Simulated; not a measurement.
## TiC: single run

The command:

```bash
dft run input.yaml --threads 1 --pin off --max-ram 2560MiB --backend cpu --events-out ev --progress --plain --runs-dir out
```

The input file (plane waves):

```yaml
crystal:
  lattice:
    - [0.0, 2.163185, 2.163185]
    - [2.163185, 0.0, 2.163185]
    - [2.163185, 2.163185, 0.0]
  atoms:
    - { symbol: Ti, position: [0.0, 0.0, 0.0] }
    - { symbol: C, position: [0.5, 0.5, 0.5] }
  symmetry: { tolerance: 0.0003 }
kpoints:
  mp_grid: { grid: [7, 7, 7], shift: [0, 0, 0] }
magnetization:
  spin_polarized: false
scf:
  occupations: { method: fermi_dirac, width: 0.3 }
  n_extra_bands: 0
  max_iter: 80
hamiltonian:
  pseudopotentials: { kind: paw }
  xc: r2scan
basis:
  ecutwfc: 500
output:
  forces: true
  stress: true
  eigenvalues: true
```

Origin of the cell: a known structure type with other elements, at an estimated volume, so it need not be a known compound.

Output:

```
Error: inconsistent input (scf.n_extra_bands, scf.occupations.method): n_bands = 8 leaves no empty band above the 8 bands per channel that the deck's 16 electrons occupy, and the occupations search for the Fermi level (a smearing at a finite width, or tetrahedra): a level found among occupied bands alone can fill a metal as an insulator; raise scf.n_extra_bands until at least 9 […]
```

Q: Why did it fail?

A: It holds too few bands: `scf.n_extra_bands` typed as 0; `scf.occupations` typed as { method: fermi_dirac, width: 0.3 }. The input was rejected before any iteration.

Timing: the run behind this (2 atoms in its input) lasted 0.14 s of wall time on one thread (processor not recorded). The program was a development build.
